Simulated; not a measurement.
TlI built on the CsCl prototype, relaxed with r2SCAN, was run under altered settings. All numbers are computed, without spin polarisation but where a row says otherwise.

```yaml
crystal:
  lattice:
    - [4.24414, 0.00000, 0.00000]
    - [0.00000, 4.24414, 0.00000]
    - [0.00000, 0.00000, 4.24414]
  atoms:
    - { symbol: Tl, position: [0.00000, 0.00000, 0.00000] }
    - { symbol: I, position: [0.50000, 0.50000, 0.50000] }
```

The base run's other keys:
```yaml
kpoints:
  mp_grid: { grid: [4, 4, 4] }
hamiltonian:
  xc: r2scan
scf:
  occupations: { method: fixed }
  n_extra_bands: 4
```

It takes 6 iterations with 1935 plane waves at 500 eV and 10 k points, and leaves a mean stress of +0.13 GPa. The gap over this mesh is 2.157 eV.

Outcomes, with energy and stress as changes against the base:
```csv
setting,outcome,ΔF (meV/atom),Δ mean stress (GPa),gap on the mesh (eV),iterations
scf.max_iter: 2,not converged,–,–,–,2
scf.convergence.dr2_threshold: 0.0,refused,–,–,–,–
scf.convergence.dr2_threshold: 0.0001,"converged, warned",0.0,0.0,2.157,6
accuracy: low,converged,0.0,0.00,2.157,6
magnetization.initial_magnetization: 2.0,refused,–,–,–,–
basis.ecutrho_ratio: 2,"converged, warned",-0.5,+0.02,2.157,6
"kpoints.mp_grid.grid: [2, 4, 6]","converged, warned",+49,+0.39,2.117,6
magnetization.initial_magnetization: 0.5,refused,–,–,–,–
basis.ecutwfc: 500,converged,0.0,0.00,2.157,6
scf.n_bands: 12,refused,–,–,–,–
"kpoints.mp_grid.grid: [1, 1, 1]",converged,+534,+1.57,7.301,7
"kpoints.mp_grid.grid: [2, 2, 2]",converged,+274,+2.98,1.999,6
hamiltonian.xc: b3pw,refused,–,–,–,–
```
A dash marks a value that wasn't obtained or can't be compared. Stress is positive in compression. Its mean hides that meshes of lower symmetry stress the axes unequally.

- scf.max_iter: 2. The run did not converge. It stopped after 2 iterations; the base needs 6. Nothing that it printed is a property of the solid. Error: did not converge after 2 iterations: dr2 = 2.95e-3 (threshold 1.00e-7), under the density mixer `msr1`, which `scf.mixing.algorithm: auto` chose by the deck's other keys (type `scf.mixing.algorithm: msr1` to keep it) […]
- scf.convergence.dr2_threshold: 0.0. The input is refused before any iteration. Error: invalid value for `scf.convergence.dr2_threshold`: must be finite and > 0; got 0 eV
- scf.convergence.dr2_threshold: 0.0001. It converges in 6 iterations, as the base does. Even so loose a threshold leaves the results unchanged here, which can't be counted on. Warned: force scf threshold loose, stress scf threshold loose.
- magnetization.initial_magnetization: 2.0. It is rejected at once. Error: inconsistent input (scf.occupations.method, magnetization): a σ = 0 step fill (method: fixed, or a smearing width below the step floor) with no hard lock on the total moment puts the same N_el/2 bands in each spin channel, which gives a total moment of zero, but the starting moments sum to +2.0000 μB […]
- basis.ecutrho_ratio: 2. Energy, stress and gap stay within 1 meV an atom, 0.1 GPa and 0.005 eV of the base. The result hardly depends on this setting here. Warned: cutoff below recommended.
- kpoints.mp_grid.grid: [2, 4, 6]. The free energy moves by +49 meV an atom, the mean stress by +0.39 GPa (single components by up to 1.5) and the gap on the mesh by -0.040 eV (to 2.117). The mesh breaks the crystal's symmetry, so the stress, and any force that symmetry no longer fixes, lose it too. The mesh is too coarse. Warned: symmetry narrowed by mesh.
- magnetization.initial_magnetization: 0.5. The input is refused before any iteration. Error: inconsistent input (scf.occupations.method, magnetization): a σ = 0 step fill (method: fixed, or a smearing width below the step floor) with no hard lock on the total moment puts the same N_el/2 bands in each spin channel, which gives a total moment of zero, but the starting moments sum to +0.5000 μB […]
- scf.n_bands: 12. It is rejected at once. Error: YAML parse error: line 16 column 3: unknown field `n_bands`, expected one of max_iter, algorithm, n_extra_bands, self_checks, convergence, lower_state_search, omitted_lower_state_checks, lower_solution_reach, mixing, occupations, eigensolver, initial_density, exx
- kpoints.mp_grid.grid: [1, 1, 1]. The free energy moves by +534 meV an atom, the mean stress by +1.57 GPa and the gap on the mesh by +5.144 eV (to 7.301). The gap changes mostly because other points are sampled; a mesh that misses a band edge overestimates it. The mesh is too coarse.
- kpoints.mp_grid.grid: [2, 2, 2]. The free energy moves by +274 meV an atom, the mean stress by +2.98 GPa and the gap on the mesh by -0.158 eV (to 1.999). The mesh is too coarse.
- hamiltonian.xc: b3pw. It is rejected at once. Error: YAML parse error: line 12 column 7: hamiltonian.xc: unknown variant `b3pw`, expected one of […]

Within 1 meV an atom, 0.1 GPa and 0.005 eV of the base stay: scf.convergence.dr2_threshold: 0.0001; accuracy: low; basis.ecutrho_ratio: 2; basis.ecutwfc: 500.

Spin-orbit coupling is left out; in compounds of Pb, Bi, Tl or Hg it can lower a gap by up to about 1 eV, split its edges or invert the bands.
